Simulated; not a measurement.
This TiRh3 structure is the end of a relaxation. The cell was found from a structure generator's guess, not taken from experiment.

The calculation used an electronic-structure code, DFT PBE, scalar-relativistic, plane waves, PAW. Cutoff 420 eV, Γ-centred mesh, Gaussian smearing, collinear spin.

```
CELL_PARAMETERS angstrom
5.14696 0.00000 0.00000
-2.57348 4.45740 0.00000
0.00000 0.00000 2.63797
ATOMIC_POSITIONS crystal
Ti 0.00000 0.00000 0.00000
Rh 0.50000 0.00000 0.50000
Rh 0.00000 0.50000 0.50000
Rh 0.50000 0.50000 0.50000
```

Energies over the elements count from the elements' standard structures at the same level, with no fitted energy shifts.

(1) Find its symmetry and describe it.

(2) What is its formation energy per atom?

(3) Is it a metal?

(4) Which magnetic moments does it keep?

Answers

(1) P6/mmm (No. 191). Conventional cell: a = 5.147 Å, c = 2.638 Å. Ti has 2 Ti at 2.64 Å and 12 Rh at 2.89 Å; Rh has 6 Rh at 2.57–2.64 Å and 4 Ti at 2.89 Å.

(2) −0.10 eV/atom.

(3) Yes, bands cross the Fermi level on the 12×12×18 mesh.

(4) 0.00 μB per atom net, the space between the atoms included; by site: all under 0.1 μB.

The last run used collinear spin, a 12×12×18 mesh (in the run's order of axes) for its 4-atom cell and Gaussian smearing of 0.10 eV. Symmetry constrained the relaxation, so the result can be a saddle point. Another cell of TiRh3 relaxed alike but without spin, in Cmmm, lies 0.40 eV/atom lower, so this cell isn't the stable form at this level.

Wall times with 4 atoms in the input, where recorded: PBE single point (2 runs), 2 to 12 s each; PBE cell relaxation (4 runs), 10 s to 4.5 min each. They ran on one thread of Intel Xeon Platinum 8488C (Sapphire Rapids). Launch command: `dft run input.yaml --threads 1 --pin off --max-ram 2560MiB --backend cpu --events-out ev --progress --plain --runs-dir out`. Each time covers all that its run computed. The hosts were shared with other jobs. The program was a development build.
